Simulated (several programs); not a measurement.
**What each method gives for KLaSe2 (ordering on rocksalt)**

An ordered 4-atom cell of KLaSe2 on the rocksalt lattice (R-3m), relaxed with r2SCAN in the unnamed code, was computed with several methods. The symmetry is R-3m (No. 166, trigonal); a = 4.439 Å, c = 22.816 Å in the conventional setting, 32.44 Å³ an atom. K is surrounded by 6 Se at 3.36 Å; La is surrounded by 6 Se at 3.03 Å; Se is surrounded by 3 La at 3.03 Å and 3 K at 3.36 Å. No spin polarisation. The prototype was imposed, so other structures may be more stable.

```
K La Se
1.0
     2.21946    1.28141    7.60529
    -2.21946    1.28141    7.60529
     0.00000   -2.56282    7.60529
K La Se
1 1 2
Direct
  0.00000 0.00000 0.00000
  0.50000 0.50000 0.50000
  0.23788 0.23788 0.23788
  0.76212 0.76212 0.76212
```

Gaps and times are for a single point on this cell; volume and bulk modulus come from each method's own relaxation or energy curve at fixed shape, which is too stiff where a cell has free coordinates or axes. Times are rough, from shared hosts (Arm Neoverse N1; Arm Neoverse V2), and each method has its own mesh and cell size. A double dagger marks a value from a curve with shape and coordinates held. PM7 (MOPAC): levels, charges or heat of formation failed a check of plausibility, so no values are given. PM6 (MOPAC), PM7 (MOPAC), GFN2-xTB (tblite) treat a cluster of cells at its zone centre, which samples few k points: where these miss a band edge, the gap comes out too large for that reason alone. Gaps from k meshes are read at a limited set of points (mesh, symmetry points, PBE's band edges), so each method's own least gap may be somewhat smaller. xTB and the PM methods were fitted mostly to molecules, and can miss a solid's gap by electronvolts. Times of the plane-wave rungs are withheld (a dash), since they come from other jobs, hosts and meshes; the meshes of hybrids and Hartree-Fock don't converge their gaps to the digits shown. d marks a direct gap, i an indirect one (no mark: not told apart), a dash a value that wasn't computed or didn't pass its checks.

```tsv
method	kind	gap (eV)	own volume (Å³/atom)	bulk modulus (GPa)	atoms computed	processor time
PBEsol	semilocal	–	31.35	–	4	–
light PBE (260 eV, its own mesh)	light plane-wave	2.28 i	–	–	4	2.5 s
PBE	semilocal	2.29 i	32.87	41‡	4	–
LDA	semilocal	2.16 i	30.06	–	4	–
r2SCAN	semilocal	2.66 i	32.44	44‡	4	–
GFN2-xTB (tblite)	tight binding	1.02	–	–	cluster	–
PM7 (MOPAC)	semi-empirical	–	–	–	cluster	–
PM6 (MOPAC)	semi-empirical	3.17	–	–	cluster	–
PBE+SOC	semilocal	2.17 i	–	–	4	–
LC-ωPBE	hybrid	7.71 i	–	–	4	–
HSE06	hybrid	3.03 i	32.53	–	4	–
PBE0	hybrid	3.72 i	–	–	4	–
DDH-PBE0	hybrid	3.37 i	–	–	4	–
```

Against HSE06 (3.03 eV) the nearest gap at the points sampled is that of PM6 (MOPAC) (+0.14 eV) and the farthest that of LC-ωPBE (+4.68 eV). HSE06 is only a yardstick of convenience, and nearness to it can be luck.

Volumes against r2SCAN's: PBEsol -3.4 %, PBE +1.3 %, LDA -7.3 %, HSE06 +0.3 %.

Runs without a result: GFN1-xTB (tblite) (single point), GLLB-SC (GPAW) (single point), PBE/single zeta (GPAW) (single point).

Only the rows marked +SOC include spin-orbit coupling.
